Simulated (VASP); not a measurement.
The system is Sc (an interface model).

```xyz
12
Lattice="3.3185 0.0000 0.0000 -1.6593 2.8739 0.0000 0.0000 0.0000 31.2725" Properties=species:S:1:pos:R:3 pbc="T T T"
Sc    3.3185    0.0000    0.0197
Sc    0.0000    1.9159    2.6289
Sc    0.0000    0.0000    5.1892
Sc    0.0000    1.9159    7.7985
Sc    1.6593    0.9580   10.4438
Sc    0.0000    0.0000   13.0531
Sc    1.6593    0.9580   15.6134
Sc    1.6593    2.8739   18.2226
Sc    0.0000    1.9159   20.8680
Sc    1.6593    0.9580   23.4773
Sc    0.0000    1.9159   26.0376
Sc    1.6593    0.9580   28.6468
```

The cell was built by a generator and needn't be a form met in nature.

Program: VASP 6.6.1. Alike in all runs: task single point; potentials or basis VASP PAW PBE potentials, release 64 (Sc_sv); no spin polarisation; cell as given; cutoff (eV) 520; smearing methfessel-paxton 0.1 eV. Hardware: 4 MPI ranks on Intel(R) Xeon(R) 6975P-C (Granite Rapids), on a shared host.

Question: Order these runs on this cell by their wall time, lowest first.
A. level PBE; k mesh 23 × 23 × 4; mesh quality not flagged
B. level PBE; k mesh 5 × 5 × 1; mesh quality coarse
C. level PBE+D3(BJ); k mesh 16 × 16 × 3; mesh quality not flagged

Answer: B (56 s), C (500 s), A (1300 s).

Caveats: some runs use coarse meshes.
